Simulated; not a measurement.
## PaRh₃ in the AuCu3-type structure

Method: LDA, scalar-relativistic; collinear spin; PAW, 420 eV, Γ-centred 8×8×8 mesh, 0.05 eV Gaussian smearing; PAW files: the program's generated set soft_2.

```yaml
crystal:
  lattice:
    - [3.97320, 0.00000, 0.00000]
    - [0.00000, 3.97320, 0.00000]
    - [0.00000, 0.00000, 3.97320]
  atoms:
    - { symbol: Pa, position: [0.00000, 0.00000, 0.00000] }
    - { symbol: Rh, position: [0.00000, 0.50000, 0.50000] }
    - { symbol: Rh, position: [0.50000, 0.50000, 0.00000] }
    - { symbol: Rh, position: [0.50000, 0.00000, 0.50000] }
```

The start was a prototype's sites filled with these elements; the Crystallography Open Database holds the compound in this structure.

Magnetic state: non-magnetic, site spin moments none.

The run above is the reference. The same cell was run again with other input settings; several of them aren't fit for production, so the rows show the settings' effect and aren't properties of the material.

```tsv
keys changed	outcome	ΔE (meV/atom)	P (GPa)	gap on the mesh (eV)	cell moment (μB)	largest force component (eV/Å)	SCF iterations	rough core-seconds	new warnings
none (reference)	converged	0.0	0.1	metal	0.00	0.000	–	–	–
kpoints.mp_grid.grid: [8, 8, 8] → [4, 4, 4]; scf.algorithm: "direct_min"; basis.ecutwfc: 420 → "200 eV"	converged	8944.8	0.6	metal	0.00	0.000	13	20	cutoff below recommended; stability check not made
hamiltonian.dispersion: "d3bj"	converged	–	-7.0	metal	0.00	0.000	14	40	dispersion damping borrowed
hamiltonian.dispersion: "d3bjatm"; basis.ecutwfc: 420 → "25.7 Ry"	converged	–	-5.4	metal	0.00	0.000	14	30	cutoff below recommended; dispersion damping borrowed
```

ΔE is the energy with the smearing extrapolated to zero. It is left out where the change alters the Hamiltonian or the spin treatment. The varied runs start from atomic densities (corrected by the program's trained start where that serves), with the default search for lower states unless a row changes it.

(1) What happens with these changes: basis.xc_grid: 1; scf.mixing.algorithm: "msr1"; scf.mixing.beta: 0.2; scf.mixing.ndim: 4; scf.occupations.width: 0.05 → null; scf.occupations.method: "gaussian" → "tetrahedron_uncorrected"?

Answer:

(1) outcome converged, ΔE (meV/atom) 22.2, P (GPa) 0.4, gap on the mesh (eV) metal, cell moment (μB) 0.00, largest force component (eV/Å) 0.000, SCF iterations 18, rough core-seconds 50, new warnings band table not solved further.

The pair part of a dispersion correction pulls inward (a three-body part mostly pushes out), and in metals and ionic crystals with large ions it often overbinds.

1 further run (cut off, refused for memory, with changed atoms or starts, or in doubt) is left out.

Of the reference: Scalar-relativistic only: spin–orbit splittings of the heavy atoms' levels are missing. The starting moments died out; a magnetic state reached from other starts isn't excluded. The relaxed cell is 5 % smaller in volume than the cell of this structure in the Crystallography Open Database (16.45 Å³/atom, 1973).

Hardware used for the timed runs behind this: 4 threads of Arm Neoverse N1. The hosts were shared, and the program was a development build.
